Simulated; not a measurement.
A trial cell of Pr3Br2, before relaxation:

```xyz
5
Lattice="5.3715 0.0000 0.0000 -2.6858 4.6519 0.0000 0.0000 0.0000 8.4289" Properties=species:S:1:pos:R:3 pbc="T T T"
Pr    0.0000    3.1012    1.2259
Pr    0.0000    0.0000    4.2144
Pr    2.6858    1.5506    7.2030
Br    2.6858    1.5506    2.1230
Br    0.0000    3.1012    6.3059
```

Computed with DFT PBE, scalar-relativistic, plane waves, PAW, and for the lanthanide a 4f-in-core norm-conserving potential. Cutoff 660 eV, Gaussian smearing, Γ-centred meshes. Cell and atoms relax first on a coarse mesh and then on a finer one. In between, the cell is made exact in the group found at 0.06 Å. In metals the finer mesh still leaves noise of several meV/atom or more. The steps can't lower the symmetry of their start. No spin polarisation.

A guess keeps its type if space group and coordination stay and the shape of the cell changes little (axis ratios within about 15 %, angles within 6°); the volume may change.

Task: Does this structure survive the relaxation?

Result: It doesn't keep its type. The symmetry stays P-3m1 (No. 164). The volume per atom shrinks by 27.0 %, from 42.1 to 30.7 Å³. The shortest distance goes from 3.23 Å (Pr–Br) to 3.16 Å (Pr–Br). The ratio c/a of the conventional cell changes by a factor of 2.14. Counting neighbours within 15 % of an atom's shortest distance, the start has Br 4, Pr 4/6 and the end Br 6, Pr 6/12. In detail, at the end around Pr on a site of symmetry 3m lie 3 Br at 3.34 Å and 9 Pr at 3.62–3.76 Å; Pr on a site of symmetry -3m has 6 Br at 3.16 Å and 6 Pr at 3.76 Å; around Br lie 6 Pr at 3.16–3.34 Å and 6 Br at 3.76 Å.

```cif
data_structure
_symmetry_space_group_name_H-M 'P-3m1'
_symmetry_Int_Tables_number 164
_cell_length_a 3.7551
_cell_length_b 3.7551
_cell_length_c 12.5868
_cell_angle_alpha 90.000
_cell_angle_beta 90.000
_cell_angle_gamma 120.000
_cell_volume 153.70
loop_
_atom_site_label
_atom_site_type_symbol
_atom_site_symmetry_multiplicity
_atom_site_Wyckoff_symbol
_atom_site_fract_x
_atom_site_fract_y
_atom_site_fract_z
_atom_site_occupancy
Pr1 Pr 2 d 0.33333 0.66667 0.11533 1
Pr2 Pr 1 b 0.00000 0.00000 0.50000 1
Br1 Br 2 d 0.66667 0.33333 0.31751 1
```

The last run used a 12×12×4 mesh (in the run's order of axes) for its 5-atom cell and Gaussian smearing of 0.10 eV. An odd number of valence electrons (the lanthanide is held trivalent, its 4f shell in the core) allows no gap without spin; another valence of the lanthanide, a larger cell or a magnetic state could open one. The cell is a metal run without spin; a magnetic state may lie lower. A later test with randomly moved atoms came back to the same energy, though modes that don't fit the test's cell weren't probed.

The lanthanide is trivalent by construction, without f bands, f moments or other valences.

In counts of neighbours, a slash parts the counts of unlike sites.

Wall-clock times with 5 atoms in the input, where recorded: PBE single point, 10 s; PBE cell relaxation (2 runs), 1.9 to 4.6 min each. They ran on one thread of Arm Neoverse V1. Launch command: `dft run input.yaml --threads 1 --pin off --max-ram 2560MiB --backend cpu --events-out ev --progress --plain --runs-dir out`. This isn't a like-for-like benchmark. The hosts were shared with other jobs. The program was a development build.
